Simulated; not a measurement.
Free-standing sheet of LaSCl:

```
CELL_PARAMETERS angstrom
4.32971 0.00000 0.00000
-2.16486 3.74964 0.00000
0.00000 0.00000 32.00000
ATOMIC_POSITIONS crystal
La 0.00000 0.00000 0.50471
S 0.33333 0.66667 0.54158
Cl 0.66667 0.33333 0.45371
```

All numbers below come from an electronic-structure code, DFT PBE+D3(BJ), scalar-relativistic, plane waves, PAW. Plane waves to 420 eV, a k mesh through Γ of 6×6×1 on the computed 3-atom cell and Gaussian smearing (0.02 eV); no spin polarisation. No periodic images along c.

Without a field its gap is 3.53 eV.

(1) An external electric field is applied along +c with the atoms held. How do the gap, the energy and the largest force respond?

All gaps are read on the mesh alone; along a band path they come out up to 0.01 eV smaller.

Spin-orbit coupling is left out, which matters for the bands of heavy elements. Empty f levels come out too low without a Hubbard U and can form the conduction band's edge or flat bands above it. The sheet is a generated trial structure of the 1T type, which may not exist.

Answers

(1) 
```
field (V/Å)      gap  ΔE (meV/cell)  largest force (eV/Å)
      -0.20  3.58 eV          -19.2                 0.130
      +0.10  3.51 eV            4.2                 0.065
      +0.20  3.49 eV            4.8                 0.129
      +0.35  3.46 eV           -1.0                 0.226
```

The energies follow ΔE = −p·F − ½·α·F² with |p| = 0.060 e·Å and α = 0.359 e·Å²/V a cell (5.2 Å³ as a polarisability volume), for clamped atoms.

Wall times with 3 atoms in the input: PBE+D3(BJ) single point (4 runs), 9.6 to 11 s each; PBE+D3(BJ) cell relaxation, 9.9 s. They ran on 2 threads of AMD EPYC 7R43 (Zen 3). Launch command: `dft run input.yaml --threads 2 --pin off --max-ram 5632MiB --backend cpu --events-out ev --progress --plain --runs-dir out`. Each time covers all that its run computed. The hosts were shared, so the times are rough. The program was a development build.
